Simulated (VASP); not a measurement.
From an unnamed-code input to VASP: CsBr (strained CsCl)

Unnamed-code input

```yaml
crystal:
  lattice:
    - [4.1932523411, 0.0, 0.0]
    - [0.0, 4.1932523411, 0.0]
    - [0.0, 0.0, 4.4007477581]
  atoms:
    - { symbol: Cs, position: [0.0, 0.0, 0.0] }
    - { symbol: Br, position: [0.5, 0.5, 0.5] }
kpoints:
  mp_grid: { grid: [6, 6, 6] }
  band_path:
    path: [[0.0, 0.0, 0.0], [0.0, 0.5, 0.0], [0.5, 0.5, 0.0], [0.5, 0.5, 0.5]]
    npoints: 1
hamiltonian:
  xc: pbe
scf:
  occupations: { method: fermi_dirac, width: 0.02 }
  n_extra_bands: 4
output:
  forces: true
  stress: true
  eigenvalues: true
```

Task: Which VASP files do the same job?

Result: 

INCAR

```
ENCUT = 520
NELM = 120
LCHARG = .FALSE.
EDIFF = 1E-7
SIGMA = 0.02
LASPH = .TRUE.
IBRION = -1
NBANDS = 15
ISMEAR = -1
PREC = Accurate
NSW = 0
LWAVE = .FALSE.
GGA = PE
ISIF = 2
LREAL = .FALSE.
```

KPOINTS

```
KPOINTS created by Atomic Simulation Environment
0
Gamma
6 6 6
0 0 0
```

KPOINTS_OPT

```
special points
4
Reciprocal
0.0000000000 0.0000000000 0.0000000000 1
0.0000000000 0.5000000000 0.0000000000 1
0.5000000000 0.5000000000 0.0000000000 1
0.5000000000 0.5000000000 0.5000000000 1
```

POSCAR

```
Cs Br
 1.0000000000000000
     4.1932523411000000    0.0000000000000000    0.0000000000000000
     0.0000000000000000    4.1932523411000000    0.0000000000000000
     0.0000000000000000    0.0000000000000000    4.4007477580999996
 Cs  Br
   1   1
Cartesian
  0.0000000000000000  0.0000000000000000  0.0000000000000000
  2.0966261705500000  2.0966261705500000  2.2003738790499994
```

VASP ran with the recommended PBE PAW datasets (16 valence electrons in the cell). Other inputs would serve too.

|  | unnamed code | VASP |
| --- | --- | --- |
| gap between bands v and c | 4.48 eV | 4.47 eV |
| least direct gap | 4.48 eV | 4.47 eV |
| pressure | 1.4 GPa | 1.4 GPa |

Datasets and cutoffs are each program's own. VASP's cell holds 16 valence electrons and the unnamed code's 16. The unnamed code's stress includes a Pulay correction; VASP's doesn't.

Cost: the PBE single point behind this (2 atoms in its input) took 60 s of wall time on one MPI rank of Intel Xeon Platinum 8488C. Launch command: `mpirun -np 1 vasp_std`. The host was shared with other jobs.
